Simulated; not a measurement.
**HfNiSn: settings compared**

Input:

```yaml
crystal:
  lattice:
    - [4.442928, 0.0, 0.0]
    - [2.29946, 3.827175, 0.0]
    - [0.0, 0.0, 18.79006395]
  atoms:
    - { symbol: Hf, position: [0.410121, 0.390335, 0.50985053] }
    - { symbol: Sn, position: [0.077472, 0.064633, 0.45236674] }
    - { symbol: Ni, position: [0.692949, 0.77049, 0.54763326], spin: 1.0 }
kpoints:
  mp_grid: { grid: [5, 5, 1], shift: [0.5, 0.5, 0.0] }
magnetization:
  spin_polarized: true
scf:
  occupations: { method: fermi_dirac }
hamiltonian:
  pseudopotentials: { kind: paw }
  xc: pbe
  hubbard: { sites: [{ species: Ni, l: d, u_eff: 6.19 }], projectors: atomic }
efield:
  axis: 3
  dipole_correction: true
  amplitude: -0.287
basis:
  ecutwfc: 420
output:
  forces: true
  stress: true
  eigenvalues: true
```

Launch command:

```bash
dft run input.yaml --threads 1 --pin off --max-ram 2560MiB --backend cpu --events-out ev --progress --plain --runs-dir out
```

Origin of the cell: a slab in vacuum, so it need not be a known compound.

The smearing width isn't typed, so it takes its default of 0.1 eV.

Output of this run (shortened):

```
Pseudopotentials: kind: paw
Pseudopotential: Hf, paw, valence charge 26, recommended cutoff 420 eV (normal), Hf.paw
Pseudopotential: Sn, paw, valence charge 14, recommended cutoff 420 eV (normal), Sn.paw
Pseudopotential: Ni, paw, valence charge 18, recommended cutoff 420 eV (normal), Ni.paw
Functional definition: PBE
  exchange = pbe_x(kappa = kappa, mu = beta*pi^2/3)
  correlation = pbe_c(beta = beta)
Crystal: 3 atoms, lattice volume = 319.504 Å³
Basis set: ecut = 420 eV, 6281 PW (Γ), exchange–correlation on 60×60×256 points (8 copies of the dense FFT grid, shifted against one another)
Bands: 36, of which v1, the nominal top of the filled ones, is band 29 counted from 1 (28 counted from 0)
Symmetry: 1 space group operations
k-points: 13 of 25 (time reversal used)
[… 7 lines left out …]
Initial density: superposition of atomic densities (neutral atoms: chi_scale 0, normalization atom, screened)
Starting moments: Σ|m| = 1 μB on 1 of 3 sites
Functional: x = pbe(κ = 0.804, μ = 0.219515), c = pbe(β = 0.066725)
SCF iter   1: F=—  HF=-27583.725667 eV  Δρ=6.58e-2  dr2=2.57e1  dr2_m=1.48e0  M=0.087 μB ∫|m|=0.144 μB  p=-0.117 e·Å  D=-6.61e-2 V/Å  ΔV_dip=1.24 eV  dr2_dipole=3.10e-1  V_vac-E_F(+/−)=4.79/8.25 eV
SCF iter   2: F=—  HF=-27580.962228 eV  Δρ=2.05e-2  dr2=2.60e0  dr2_m=1.62e-1  M=0.413 μB ∫|m|=0.593 μB  p=-0.117 e·Å  D=-6.61e-2 V/Å  ΔV_dip=1.24 eV  dr2_dipole=4.85e-3  V_vac-E_F(+/−)=4.47/7.93 eV  κ⁻¹=1.0e0(r=1)
SCF iter   3: F=—  HF=-27580.193481 eV  Δρ=1.59e-2  dr2=1.30e0  dr2_m=2.59e-1  M=0.286 μB ∫|m|=0.410 μB  p=-0.176 e·Å  D=-9.98e-2 V/Å  ΔV_dip=1.87 eV  dr2_dipole=2.68e-2  V_vac-E_F(+/−)=3.84/6.66 eV  κ⁻¹=5.8e-2(r=2)
SCF iter   4: F=—  HF=-27580.140586 eV  Δρ=7.82e-3  dr2=9.72e-1  dr2_m=1.38e-1  M=0.274 μB ∫|m|=0.410 μB  p=-0.042 e·Å  D=-2.39e-2 V/Å  ΔV_dip=0.45 eV  dr2_dipole=2.22e-1  V_vac-E_F(+/−)=2.78/7.04 eV  κ⁻¹=3.7e-2(r=3)
SCF iter   5: F=—  HF=-27580.060583 eV  Δρ=7.55e-3  dr2=1.18e-1  dr2_m=5.67e-2  M=0.314 μB ∫|m|=0.441 μB  p=-0.136 e·Å  D=-7.69e-2 V/Å  ΔV_dip=1.44 eV  dr2_dipole=1.00e-2  V_vac-E_F(+/−)=3.11/6.37 eV  κ⁻¹=2.3e-3(r=4)
[… 15 lines left out …]
SCF iter  21: F=—  HF=-27580.109321 eV  Δρ=4.10e-6  dr2=1.80e-7  dr2_m=1.29e-9  M=0.001 μB ∫|m|=0.001 μB  p=-0.121 e·Å  D=-6.85e-2 V/Å  ΔV_dip=1.29 eV  dr2_dipole=2.62e-9  V_vac-E_F(+/−)=2.80/6.22 eV  κ⁻¹=5.7e-6(r=8)
SCF iter  22: F=-27580.109321 eV  HF=-27580.109321 eV  Δρ=4.71e-7  dr2=4.00e-10  dr2_m=3.18e-10  M=0.000 μB ∫|m|=0.000 μB  p=-0.121 e·Å  D=-6.85e-2 V/Å  ΔV_dip=1.29 eV  dr2_dipole=2.62e-12  V_vac-E_F(+/−)=2.80/6.22 eV […]
SCF iter  23: F=-27580.109321 eV  HF=-27580.109321 eV  Δρ=3.50e-7  dr2=7.18e-10  dr2_m=1.05e-10  M=0.000 μB ∫|m|=0.000 μB  p=-0.121 e·Å  D=-6.85e-2 V/Å  ΔV_dip=1.29 eV  dr2_dipole=2.70e-11  V_vac-E_F(+/−)=2.80/6.22 eV […]
SCF iter  24: F=-27580.109321 eV  HF=-27580.109321 eV  Δρ=1.93e-7  dr2=3.77e-10  dr2_m=6.05e-11  M=-0.000 μB ∫|m|=0.000 μB  p=-0.121 e·Å  D=-6.85e-2 V/Å  ΔV_dip=1.29 eV  dr2_dipole=6.18e-11  V_vac-E_F(+/−)=2.80/6.22 eV […]
SCF iter  25: F=-27580.109321 eV  HF=-27580.109321 eV  Δρ=8.66e-8  dr2=2.49e-11  dr2_m=9.50e-12  M=-0.000 μB ∫|m|=0.000 μB  p=-0.121 e·Å  D=-6.85e-2 V/Å  ΔV_dip=1.29 eV  dr2_dipole=1.36e-12  V_vac-E_F(+/−)=2.80/6.22 eV
WARN: the starting moments were not kept: the SCF closed with an absolute magnetisation of 1.3e-5 μB, where they sum to 1 μB in size (1 site). That is at most 0.1 of that sum. Measured as dr2 […]
SCF 1 converged in 25 iterations: F = -27580.109321 eV  dr2 = 2.49e-11
this state was not tested for a lower state beside it, because the mixer in use, unlike msr1, does not test its closes by its own steps (another_mixer; see scf.mixing.algorithm and scf.lower_state_search)
SCF converged after 25 iterations
Magnetization: -0.0000 μB (29.0000 up, 29.0000 down)
Absolute magnetization: 0.0000 μB (∫|ρ↑−ρ↓|, with the PAW one-centre terms)
Spin contamination: 0.0000 ħ² per cell (⟨S²⟩ above its minimum at these occupations)
Per-site moments (μB) at R_I (Å): [(-2.253e-6, 1.023805), (4.574e-7, 1.139529), (3.564e-6, 1.023805)]
Free energy (F): -27580.109321 eV
Harris-Foulkes:  -27580.109321 eV  (|F-HF|=1.13e-10)
Internal energy: -27579.985326 eV  (E = F + TS)
E sigma→0 (E₀):  -27580.047324 eV
Entropy (-TS):   -0.123996 eV (-41.332 meV/atom)
Fermi energy:    -0.845228 eV
Dipole field:    D = -0.068472 V/Å  (p = -0.120900 e·Å, saw-weighted, corrected)
Work function:   not extracted (applied field tilts the vacuum); planar V_es + V_field profile in the machine report
Levels:          The Fermi level and band energies are counted from a zero that moves with the ramp; work functions are not
--- Per-component energies (eV) ---
  E_band       = -1351.346405
  E_kinetic    = 898.244360
  E_local      = -51929.414734  (includes V_loc(G=0)·N_el)
  E_nonlocal   = -625.068701
  E_hartree    = 25141.097154
  E_xc         = -763.495333
  E_vxc        = -466.091129  (∫ρ·V_xc dr)
  E_hubbard    = 1.884416  (on-site DFT+U / exact-exchange correction)
  E_vhub       = -25.154700  (the Hubbard potential's part of the band-sum identity)
  E_paw        = -12707.860338  (= ΣΔE_a)
[… 8 lines left out …]
--- Forces (eV/Å), atoms counted from 1 ---
  atom   1  Hf    -0.331570     0.640123     1.309301
  atom   2  Sn     0.295804    -0.164105    -0.167463
  atom   3  Ni     0.035766    -0.476018    -1.141838
  max |Σ_I F_I| component: 2.96e-7 eV/Å
--- Stress (GPa, compression-positive) ---
        0.262042       0.238816      -0.147498
        0.238816       0.589956      -0.080583
       -0.147498      -0.080583      -0.314516
  P = ⅓ Tr σ = 0.1792 GPa (1.792 kbar)
Occupation matrices written to <dir>
```

The same input was run again with these changes:

1. `hamiltonian.xc` pbe → rpbe
2. `hamiltonian.dispersion` default → d4; `scf.mixing.algorithm` default → anderson; `scf.mixing.beta` default → 0.5; `scf.mixing.ndim` default → 2; `hamiltonian.pseudopotentials` { kind: paw } → { kind: paw, source: jth }
3. `scf.initial_density.chi_scale` default → 0.3; `scf.occupations.width` default → 0.005
4. `scf.max_iter` default → 5

| run | end | SCF iterations | P (GPa) | max force component (eV/Å) | moment (μB) | ΔE(σ→0) (meV/atom) |
| --- | --- | --- | --- | --- | --- | --- |
| base | converged | 25 | 0.18 | 1.309 | 0.00 | 0 |
| 1 | converged | 24 | 0.61 | 1.321 | 0.00 | – |
| 2 | cut by time | 141 | – | – | – | – |
| 3 | converged | 26 | 0.17 | 1.269 | 0.40 | 1.05 |
| 4 | SCF not converged | 5 | – | – | – | – |

Energies are compared only where functional, datasets, charge and starting cell are the same.

Caveats of the base run: a starting moment was lost; no moments, though an odd count or open d shells may carry them; no spin-orbit coupling, though heavy elements are present; stress and pressure are means over slab and vacuum; the k mesh is coarse if the cell is a metal.

Run 1: forces of this functional can be a tenth off on datasets made under PBE.
Run 3: one start, so the magnetic state may not be the lowest.

The base run ran for 57 s of wall time on 1 CPU thread(s) of a shared host, from the program's own first density.
